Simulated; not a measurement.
## Si₆C (R-3) at 2 levels of theory

One geometry, relaxed with PBE; plane waves with PAW potentials, scalar-relativistic. No spin polarisation. Gaps are the least over mesh and band path; pressure is positive in compression.

```
Si C
1.0
     4.80009    2.77133    2.97128
    -4.80009    2.77133    2.97128
     0.00000   -5.54266    2.97128
Si C
12 2
Direct
  0.38709 0.13716 0.01275
  0.61291 0.86284 0.98725
  0.61690 0.74002 0.32064
  0.38310 0.25998 0.67936
  0.01275 0.38709 0.13716
  0.98725 0.61291 0.86284
  0.32064 0.61690 0.74002
  0.67936 0.38310 0.25998
  0.13716 0.01275 0.38709
  0.86284 0.98725 0.61291
  0.25998 0.67936 0.38310
  0.74002 0.32064 0.61690
  0.91089 0.91089 0.91089
  0.08911 0.08911 0.08911
```

```json
{"level": "PBE", "cutoff (eV)": "420", "k mesh": "6×6×6", "gap (eV)": "0.57", "pressure (GPa)": "0.0"}
```

What comes out on the same cell with r2SCAN?

```tsv
level	cutoff (eV)	k mesh	gap (eV)	pressure (GPa)
r2SCAN	500	6×6×6	0.73	-1.3
```

The structure comes from a proposed guess; another structure or a mixture of phases may lie lower.

Wall-clock times with 14 atoms in the input, where recorded: PBE cell relaxation (2 runs), 17 to 30 s each; PBE single point, 83 s; r2SCAN single point, 2.2 min. They ran on one thread of Intel Xeon 6975P-C (Granite Rapids). Each time covers all that its run computed. The hosts were shared with other jobs. The program was a development build.
